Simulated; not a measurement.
Start of a relaxation of BeZn₄O₃:

```cif
data_structure
_symmetry_space_group_name_H-M 'P-4m2'
_symmetry_Int_Tables_number 115
_cell_length_a 3.0000
_cell_length_b 3.0000
_cell_length_c 10.0000
_cell_angle_alpha 90.000
_cell_angle_beta 90.000
_cell_angle_gamma 90.000
_cell_volume 90.00
loop_
_atom_site_label
_atom_site_type_symbol
_atom_site_symmetry_multiplicity
_atom_site_Wyckoff_symbol
_atom_site_fract_x
_atom_site_fract_y
_atom_site_fract_z
_atom_site_occupancy
Be1 Be 1 a 0.00000 0.00000 0.00000 1
Zn1 Zn 2 f 0.50000 0.50000 0.18000 1
Zn2 Zn 2 g 0.00000 0.50000 0.38500 1
O1 O 2 g 0.50000 0.00000 0.93500 1
O2 O 1 d 0.00000 0.00000 0.50000 1
```

These are results of DFT PBE, scalar-relativistic, plane waves, PAW, not measurements. Cutoff 420 eV, Gaussian smearing, Γ-centred meshes. Cell and atoms relax first on a coarse mesh, the cell is then made exact in the group found at 0.06 to 0.08 Å, and last on a converged mesh; the steps can't lower the symmetry of their start. No spin polarisation.

A guess keeps its type if space group and coordination stay and the shape of the cell changes little (axis ratios within about 15 %, angles within 6°); the volume may change.

Question: Does this structure survive the relaxation?

Answer: It keeps its type. The symmetry stays P-4m2 (No. 115). The volume per atom grows by 8.3 %, from 11.2 to 12.2 Å³. The shortest distance goes from 1.63 Å (Be–O) to 1.71 Å (Be–O). The ratio c/a of the conventional cell changes by a factor of 1.14. Counting neighbours within 15 % of an atom's shortest distance, the start has Be 4, O 2/4, Zn 2 and the end Be 4, O 2/4, Zn 2.

The last run used a 10×10×4 mesh (in the run's order of axes) for its 8-atom cell and Gaussian smearing of 0.10 eV. A structure relaxed within its symmetry needn't be a true minimum. Another cell of the same search, in P3m1, lies 24 meV/atom lower, so this cell isn't the stable form at this level.

In counts of neighbours, a slash parts the counts of unlike sites.

Wall times with 8 atoms in the input, where recorded: PBE single point (2 runs), 40 to 42 s each; PBE cell relaxation (3 runs), 55 s to 4 min each. They ran on one thread of AMD EPYC 7R43 (Zen 3). Launch command: `dft run input.yaml --threads 1 --pin off --max-ram 2560MiB --backend cpu --events-out ev --progress --plain --runs-dir out`. This isn't a like-for-like benchmark. The hosts were shared with other jobs. The program was a development build.
